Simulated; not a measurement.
Gd₂YN₃: a bulk modulus from differences

It was reached by relaxing an invented guess, and it needn't be the stable form of this composition.

The calculation used an electronic-structure code, DFT PBE, scalar-relativistic, plane waves, PAW. Plane waves to 420 eV, a 12×12×4 mesh through Γ for the 6-atom cell and 0.10 eV Gaussian smearing; collinear spin.

```
CELL_PARAMETERS angstrom
3.50574 0.00000 0.00000
-1.75287 3.03606 0.00000
0.00000 0.00000 8.59143
ATOMIC_POSITIONS crystal
Y 0.00000 0.00000 0.00000
Gd 0.33333 0.66667 0.33189
Gd 0.66667 0.33333 0.66811
N 0.66667 0.33333 0.16402
N 0.33333 0.66667 0.83598
N 0.00000 0.00000 0.50000
```

The cell was set to several volumes, with shape and atoms relaxed at each where symmetry leaves them free. Pressure is positive in compression, and energies count from the lowest row. No row has a gap on its mesh.

```tsv
row	V (Å³/atom)	P (GPa)	ΔE (meV/atom)	largest moment (μB)
1	13.412	25.01	128.2	6.80
2	13.869	?	?	?
3	14.326	10.58	28.6	6.83
4	14.783	4.87	6.8	6.84
5	15.241	-0.02	0.0	6.85
6	15.698	-4.21	6.2	6.86
7	16.155	-7.80	23.4	6.87
8	16.765	-11.79	60.9	6.88
```

Question: Find B = −V·ΔP/ΔV from rows 4 and 6 and from rows 1 and 3, and from the two its slope B′ and its value B0 at zero pressure.

Answer: Rows 4 and 6 give −(14.783 + 15.698)/2 × (-4.21 − (4.87))/(15.698 − 14.783) = 151.2 GPa at a mean pressure of 0.33 GPa. Rows 1 and 3 give −(13.412 + 14.326)/2 × (10.58 − (25.01))/(14.326 − 13.412) = 219.0 GPa at a mean pressure of 17.80 GPa. So B′ = (219.0 − 151.2)/(17.80 − (0.33)) = 3.88 and B0 = 151.2 − 3.88 × (0.33) = 149.9 GPa. A third-order Birch–Murnaghan fit to all the energies gives B0 = 150.6 GPa and B′ = 4.1.

Question: Estimate the pressure and energy of row 2.

Answer: From row 5, V0 = 15.241 × (1 + (-0.02)/149.9) = 15.239 Å³/atom. Murnaghan's form P = (B0/B′)·[(V0/V)^B′ − 1] gives (149.9/3.88) × [(15.239/13.869)^3.88 − 1] = 17.05 GPa; the computed pressure is 17.24 GPa, so the estimate is off by -0.19 GPa. The work of compression from row 3, with the mean of the two pressures, gives ΔE = 28.6 + (17.05 + 10.58)/2 × (14.326 − 13.869)/160.2 × 1000 = 68.0 meV/atom (1 eV/Å³ = 160.2 GPa); the computed value is 68.1 meV/atom. Its largest moment is 6.82 μB.

The 4f shell of Gd is treated without a Hubbard U, which places its levels poorly. Another magnetic order may lie lower. All volumes keep the k mesh of the relaxed cell. A structure relaxed within its symmetry needn't be a true minimum.

Wall-clock times with 6 atoms in the input, where recorded: PBE fixed-volume relaxation (7 runs), 74 s to 2.5 min each; PBE cell relaxation (2 runs), 31 s to 5.9 min each. They ran on one thread of Intel Xeon Platinum 8259CL (Skylake/Cascade Lake). Launch command: `dft run input.yaml --threads 1 --pin off --max-ram 2560MiB --backend cpu --events-out ev --progress --plain --runs-dir out`. This isn't a like-for-like benchmark. The hosts were shared with other jobs. The program was a development build.
